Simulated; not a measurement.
## Levels of theory for SnOS (Janus 2H monolayer)

All numbers come from a plane-wave code. Non-magnetic throughout. Whether this structure exists isn't addressed.

SnOS as a Janus 2H monolayer, relaxed with r2SCAN. The sheet's in-plane cell has a = 3.327 Å, b = 3.327 Å (γ = 120.0°), and its outermost atoms lie 2.77 Å apart along the normal. Around Sn lie 3 O at 2.21 Å and 3 S at 2.55 Å; around O lie 3 Sn at 2.21 Å; around S lie 3 Sn at 2.55 Å.

```xyz
3
Lattice="3.3272 0.0000 0.0000 -1.6636 2.8814 0.0000 0.0000 0.0000 29.5066" Properties=species:S:1:pos:R:3 pbc="T T F"
Sn    0.0000    1.9209    9.1976
O     1.6636    0.9605   10.2880
S     1.6636    0.9605    7.5144
```
The sheet repeats along a and b alone.

Relaxed lattice by functional, symmetry kept:
```json
{"functional": "PBE", "k mesh": "12×12×1", "a (Å)": "3.361", "thickness (Å)": "2.82"}
{"functional": "r2SCAN", "k mesh": "12×12×1", "a (Å)": "3.327", "thickness (Å)": "2.77"}
{"functional": "PBEsol", "k mesh": "12×12×1", "a (Å)": "3.314", "thickness (Å)": "2.80"}
{"functional": "LDA", "k mesh": "12×12×1", "a (Å)": "3.286", "thickness (Å)": "2.78"}
{"functional": "HSE06", "k mesh": "6×6×1", "a (Å)": "3.318", "thickness (Å)": "2.75"}
```

On this one geometry the levels give:

| level | k mesh | gap (eV) | kind | edges | least direct gap (eV) | rough cost |
| --- | --- | --- | --- | --- | --- | --- |
| LDA | 12×12×1 | none (overlap 0.06) | – | – | – | 24 core-seconds |
| PBE | 12×12×1 | none (overlap 0.06) | – | – | – | 30 core-seconds |
| PBE+SOC | 12×12×1 | 0 | – | – | – | 2.5 core-minutes |
| r2SCAN | 12×12×1 | 0 | – | – | – | 70 core-seconds |
| HSE06 | 6×6×1 | 0.17 | direct | Γ | 0.17 | 10 core-minutes |

All runs use a smearing of 0.02 eV.
Wave cutoffs: 420 eV, 500 eV (r2SCAN).
Points off the special ones are mesh points or PBE's searched band edges, reused at the other levels.
Costs come from shared machines and give only the order; PBE's includes the band path. The runs had 4 threads of Arm Neoverse N1, on a shared host.

With HSE06 the gap is 0.17 eV and direct, at Γ. With PBE+SOC the valence top at Γ and the conduction bottom at K–Γ (0.90 of the way from K) reach the same energy, so the least gap is zero; the least direct gap is 0.02 eV.

The levels disagree on the kind of gap: direct with HSE06; zero gap with PBE+SOC, r2SCAN; no gap with LDA, PBE.

Only the levels marked +SOC include spin-orbit coupling.

Overlapping bands make a metal at that level, for which these meshes are coarse; small forces, stresses and energy differences are uncertain. A small overlap in a semilocal functional can be an artefact that a hybrid or GW lifts.

The meshes of the hybrids are coarse, so their gaps aren't converged to the digits shown.

For some runs the program warns that the potential is rough where the density is thin, which bears on empty states near the vacuum.
